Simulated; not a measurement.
Computed with DFT PBE, scalar-relativistic, plane waves, PAW. Settings: cutoff 420 eV, Γ-centred meshes spaced at most about 0.3 Å⁻¹, and about 0.25 Å⁻¹ or finer for metals (2π included), Gaussian smearing. Spin is collinear in cells that carry moments; the others ran without spin or lost their moments.

Each guess is relaxed in cell and atoms at zero pressure, on a coarse mesh first where it starts far from rest and then on a converged one. The steps can't lower the symmetry of the start, but it can rise. Energies are static (0 K, no zero-point motion).

Two unrelaxed guesses for CoW3:

A. (collinear spin from parallel moments)

```
CELL_PARAMETERS angstrom
2.80537 0.00000 0.00000
0.00000 2.80537 0.00000
0.00000 0.00000 7.93478
ATOMIC_POSITIONS crystal
Co 0.00000 0.00000 0.00000
W 0.50000 0.50000 0.25000
W 0.00000 0.00000 0.50000
W 0.50000 0.50000 0.75000
```

B. (collinear spin from parallel moments)

```
CELL_PARAMETERS angstrom
4.45325 0.00000 0.00000
0.00000 4.45325 0.00000
0.00000 0.00000 3.14892
ATOMIC_POSITIONS crystal
Co 0.50000 0.50000 0.00000
W 0.00000 0.00000 0.00000
W 0.00000 0.50000 0.50000
W 0.50000 0.00000 0.50000
```

Question: Do they relax into the same structure? If not, which is lower?

Answer: No. A ends lower, by 34 meV/atom. A: P4/mmm at 15.6 Å³/atom → P4/mmm at 14.8 Å³/atom; B: P4/mmm at 15.6 Å³/atom → P4/mmm at 15.0 Å³/atom. Counting all near atoms (those within 1.25 times the shortest distance at each site; a plus sign parts nearer from farther groups; a slash parts the counts of unlike sites), the end of A has Co 12, W 4+8/8+4 and the end of B has Co 8+6, W 8+6. End of A. Conventional cell: a = 2.684 Å, c = 8.207 Å. Around Co lie 8 W at 2.63 Å and 4 Co at 2.68 Å; W on a site of symmetry 4mm has 4 Co at 2.63 Å, 4 W at 2.68 Å and 4 W at 2.97 Å; W on a site of symmetry 4/mmm has 4 W at 2.68 Å and 8 W at 2.97 Å. End of B. Conventional cell: a = 4.323 Å, c = 3.205 Å. Co has 8 W at 2.69 Å, 4 W at 3.06 Å and 2 Co at 3.21 Å; W on a site of symmetry 4/mmm is surrounded by 8 W at 2.69 Å, 4 Co at 3.06 Å and 2 W at 3.21 Å; W on a site of symmetry mmm is surrounded by 4 Co at 2.69 Å, 4 W at 2.69 Å and 6 W at 3.06–3.21 Å.

Cells without such a test can be saddle points. Shaken at random and relaxed again, the end of B came back. Even the lowest of the cells shown lies +0.17 eV/atom against the elements. Spin–orbit coupling, which can matter for W, is left out. The magnetic state reached may not be the lowest. Some types were kept out of the candidates beforehand, so the set may lack a known form.
